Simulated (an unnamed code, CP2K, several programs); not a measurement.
Energy against volume for Sr3SnO (antiperovskite), at fixed shape and fractional coordinates, computed by several methods (PBE and r2SCAN, where shown, with plane waves in the unnamed code); the cell shown is that of r2SCAN. Space group Pm-3m (No. 221), cubic; conventional cell a = 5.147 Å, 27.27 Å³ an atom. Sn is surrounded by 12 Sr at 3.64 Å; O is surrounded by 6 Sr at 2.57 Å; Sr is surrounded by 2 O at 2.57 Å and 4 Sn at 3.64 Å. Computed, not measured; no magnetism was allowed, and whether the structure is a known phase isn't checked. Energies count from each curve's lowest point; fits are third-order Birch-Murnaghan.

```
Sn O Sr
1.0
     5.14702    0.00000    0.00000
     0.00000    5.14702    0.00000
     0.00000    0.00000    5.14702
Sn O Sr
1 1 3
Direct
  0.00000 0.00000 0.00000
  0.50000 0.50000 0.50000
  0.50000 0.50000 0.00000
  0.50000 0.00000 0.50000
  0.00000 0.50000 0.50000
```

PBE/SZV (CP2K), on the shape of the cell shown:
```tsv
V (Å³/atom)	E (meV/atom)
23.998	609.88
25.634	382.51
27.271	216.72
28.907	92.68
30.543	0.00
```
The lowest point is an end point, so the minimum isn't bracketed.

r2SCAN, on the shape of its own relaxed cell:
```csv
V (Å³/atom),E (meV/atom)
25.634,16.16
26.453,3.81
27.271,0.00
28.089,3.55
28.907,13.48
```
V₀ = 27.27 Å³ an atom and B₀ = 48 GPa.

light PBE (260 eV, its own mesh), on the shape of the cell shown:
```
V (Å³/atom)  E (meV/atom)
     25.089         29.94
     26.180         23.56
     27.271          4.24
     28.362          0.00
     29.452         40.33
     30.543         36.62
```
The points scatter about a smooth fit, as a low cutoff and a light mesh can make them, so no fit is quoted.

PBE, on the shape of its own relaxed cell:
```tsv
V (Å³/atom)	E (meV/atom)
26.021	14.97
26.851	3.44
27.682	0.00
28.512	3.49
29.343	12.81
```
V₀ = 27.66 Å³ an atom and B₀ = 44 GPa.

PBE/DZVP (CP2K), on the shape of the cell shown:
```csv
V (Å³/atom),E (meV/atom)
23.998,102.22
25.634,30.21
27.271,0.00
28.907,0.22
30.543,22.92
```
V₀ = 28.05 Å³ an atom and B₀ = 44 GPa.

Wall time of the runs with 5 atoms in the input, where recorded: PBE single point in the unnamed code (11 runs), 0.58 to 1.7 s each; r2SCAN single point in the unnamed code (5 runs), 4.8 to 5 s each. They ran on 2 threads of Arm Neoverse V1. The times give a sense of scale, and aren't a controlled comparison. The hosts were shared, so the times are rough. The unnamed code was a development build.
